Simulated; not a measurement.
# SnPb₃S₄ under compression: one row to predict

It was reached by relaxing an invented guess, and it needn't be the stable form of this composition.

Level of theory: DFT PBE, scalar-relativistic, plane waves, PAW. The final run on the 8-atom cell used 420 eV, a Γ-centred 6×6×6 mesh, 0.10 eV smearing and no spin polarisation.

```cif
data_structure
_symmetry_space_group_name_H-M 'Pm-3m'
_symmetry_Int_Tables_number 221
_cell_length_a 5.9732
_cell_length_b 5.9732
_cell_length_c 5.9732
_cell_angle_alpha 90.000
_cell_angle_beta 90.000
_cell_angle_gamma 90.000
_cell_volume 213.12
loop_
_atom_site_label
_atom_site_type_symbol
_atom_site_symmetry_multiplicity
_atom_site_Wyckoff_symbol
_atom_site_fract_x
_atom_site_fract_y
_atom_site_fract_z
_atom_site_occupancy
Sn1 Sn 1 a 0.00000 0.00000 0.00000 1
Pb1 Pb 3 c 0.50000 0.50000 0.00000 1
S1 S 3 d 0.00000 0.00000 0.50000 1
S2 S 1 b 0.50000 0.50000 0.50000 1
```

The cell was set to several volumes, with shape and atoms relaxed at each where symmetry leaves them free. Pressure is positive in compression, and energies count from the lowest row.

| row | V (Å³/atom) | P (GPa) | ΔE (meV/atom) | gap on mesh (eV) |
| --- | --- | --- | --- | --- |
| 1 | 23.443 | 8.82 | 79.0 | 0.00 |
| 2 | 24.243 | 6.08 | 42.1 | 0.00 |
| 3 | 25.042 | ? | ? | ? |
| 4 | 25.841 | 1.72 | 4.2 | 0.00 |
| 5 | 26.640 | -0.01 | 0.0 | 0.00 |
| 6 | 27.439 | -1.48 | 3.8 | 0.00 |
| 7 | 28.239 | -2.73 | 14.4 | 0.00 |
| 8 | 29.304 | -4.12 | 37.3 | 0.14 |

**Question.** Find B = −V·ΔP/ΔV from rows 4 and 6 and from rows 1 and 2, and from the two its slope B′ and its value B0 at zero pressure.

**Answer.** Rows 4 and 6 give −(25.841 + 27.439)/2 × (-1.48 − (1.72))/(27.439 − 25.841) = 53.3 GPa at a mean pressure of 0.12 GPa. Rows 1 and 2 give −(23.443 + 24.243)/2 × (6.08 − (8.82))/(24.243 − 23.443) = 81.7 GPa at a mean pressure of 7.45 GPa. So B′ = (81.7 − 53.3)/(7.45 − (0.12)) = 3.87 and B0 = 53.3 − 3.87 × (0.12) = 52.8 GPa. A third-order Birch–Murnaghan fit to all the energies gives B0 = 53.0 GPa and B′ = 4.2.

**Question.** Estimate the pressure and energy of row 3.

**Answer.** From row 5, V0 = 26.640 × (1 + (-0.01)/52.8) = 26.635 Å³/atom. Murnaghan's form P = (B0/B′)·[(V0/V)^B′ − 1] gives (52.8/3.87) × [(26.635/25.042)^3.87 − 1] = 3.68 GPa; the computed pressure is 3.74 GPa, so the estimate is off by -0.06 GPa. The work of compression from row 4, with the mean of the two pressures, gives ΔE = 4.2 + (3.68 + 1.72)/2 × (25.841 − 25.042)/160.2 × 1000 = 17.7 meV/atom (1 eV/Å³ = 160.2 GPa); the computed value is 17.7 meV/atom. It has no gap on its mesh.

Spin–orbit coupling, which can matter for Pb, is left out. The zero gap may come from the functional, which often closes small gaps. All volumes keep the k mesh of the relaxed cell. Symmetry constrained the relaxation, so the result can be a saddle point.

Wall times with 8 atoms in the input, where recorded: PBE single point (7 runs), 21 to 27 s each; PBE cell relaxation, 2.1 min. They ran on one thread of Intel Xeon at 2.5 GHz (Skylake/Cascade Lake). Launch command: `dft run input.yaml --threads 1 --pin off --max-ram 2560MiB --backend cpu --events-out ev --progress --plain --runs-dir out`. Each time covers all that its run computed. The hosts were shared, so the times are rough. The program was a development build.
